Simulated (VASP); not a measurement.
Input of a VASP 6.6.1 run:

Contents of INCAR:

```
SYSTEM = TiAs
PREC = Accurate
ENCUT = 520
EDIFF = 1E-6
ISMEAR = 0
SIGMA = 0.1
LREAL = .FALSE.
LASPH = .TRUE.
NELM = 80
ALGO = Fast
ISIF = 2
LWAVE = .FALSE.
LCHARG = .FALSE.
GGA = PE
IVDW = 12
NBANDS = 16
```

The input KPOINTS:

```
regular mesh
0
G
  16 16 20
  0 0 0
```

POSCAR

```
TiAs
1.0
    3.5863328799      0.0000000000      0.0000000000
    0.0000000000      3.5863328799      0.0000000000
    0.0000000000      0.0000000000      2.8093156961
Ti As
1 1
Direct
    0.0000000000      0.0000000000      0.0000000000
    0.5000000000      0.5000000000      0.0000000000
```

Potentials or basis: VASP PAW PBE potentials, release 64 (Ti_sv, As).

Launch:

```console
$ cat potpaw_PBE.64/Ti_sv/POTCAR potpaw_PBE.64/As/POTCAR > POTCAR
$ mpirun -np 1 vasp_std > vasp.out
```

Q: What does it give for the band gap on the k mesh?

A: None (metal or under the smearing width).

Q: Predict the dispersion energy per atom.

A: -0.539 eV.

Q: What does it give for the pressure?

A: 0.2 GPa.

Stress tensor (GPa, compression positive):
```
0.23 0.00 0.00
0.00 0.23 0.00
0.00 0.00 0.07
```

Caveat: pairwise dispersion overbinds metals, which lowers pressure and volume.

The PBE+D3(BJ) single point behind this (2 atoms in its input) took 2.8 min (wall time) on one MPI rank of Intel Xeon 6975P-C (Granite Rapids). The host was shared with other jobs.
